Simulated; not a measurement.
The calculation used DFT PBE, scalar-relativistic, plane waves, PAW. Each cell gets a short relaxation within its symmetry: 420 eV, a coarse mesh through Γ, smearing of 0.2 eV, at most 16 steps to 0.08 eV/Å and 0.8 GPa. No spin polarisation. Energies are free energies per atom, good to about 0.1 eV/atom between metallic cells, end volumes are rough, and groups of ends are read at 0.1 Å.

Two trial cells of Sn₄Se₃, not yet relaxed:

A.

```cif
data_structure
_symmetry_space_group_name_H-M 'Pm-3m'
_symmetry_Int_Tables_number 221
_cell_length_a 5.4234
_cell_length_b 5.4234
_cell_length_c 5.4234
_cell_angle_alpha 90.000
_cell_angle_beta 90.000
_cell_angle_gamma 90.000
_cell_volume 159.52
loop_
_atom_site_label
_atom_site_type_symbol
_atom_site_symmetry_multiplicity
_atom_site_Wyckoff_symbol
_atom_site_fract_x
_atom_site_fract_y
_atom_site_fract_z
_atom_site_occupancy
Sn1 Sn 1 b 0.50000 0.50000 0.50000 1
Sn2 Sn 3 d 0.50000 0.00000 0.00000 1
Se1 Se 3 c 0.50000 0.50000 0.00000 1
```

B.

```cif
data_structure
_symmetry_space_group_name_H-M 'I-43m'
_symmetry_Int_Tables_number 217
_cell_length_a 7.3903
_cell_length_b 7.3903
_cell_length_c 7.3903
_cell_angle_alpha 90.000
_cell_angle_beta 90.000
_cell_angle_gamma 90.000
_cell_volume 403.63
loop_
_atom_site_label
_atom_site_type_symbol
_atom_site_symmetry_multiplicity
_atom_site_Wyckoff_symbol
_atom_site_fract_x
_atom_site_fract_y
_atom_site_fract_z
_atom_site_occupancy
Sn1 Sn 8 c 0.29361 0.29361 0.29361 1
Se1 Se 6 b 0.50000 0.00000 0.00000 1
```

Question: Compare their energies before and after the relaxation.

Answer: As given, B is lower by 0.24 eV/atom. Relaxed, A is lower by 0.16 eV/atom, so the order turns round. A goes from Pm-3m at 22.8 Å³/atom to Pm-3m at 29.8 Å³/atom and gains 0.41 eV/atom. B goes from I-43m at 28.8 Å³/atom to I-43m at 27.1 Å³/atom and gains 0.01 eV/atom. The closest pair in A goes from Sn–Se at 2.71 Å to Sn–Se at 2.97 Å. The closest pair in B goes from Sn–Se at 3.06 Å to Sn–Se at 2.99 Å. At the end: counting Se atoms around Sn (those within 1.25 times the shortest such distance or 1.15 times the sum of covalent radii; a plus sign parts nearer from farther groups; a slash parts the counts of unlike sites), A has Sn 4/6 and B has Sn 3+3.

Of two of the runs behind this (PBE cell relaxation; inputs of 7 atoms), the shorter needed 23 s of wall time and the longer 48 s, on one thread of Intel Xeon at 2.5 GHz (Skylake/Cascade Lake). Launch command: `dft run input.yaml --threads 1 --pin off --max-ram 2560MiB --backend cpu --events-out ev --progress --plain --runs-dir out`. The hosts were shared with other jobs. The program was a development build.
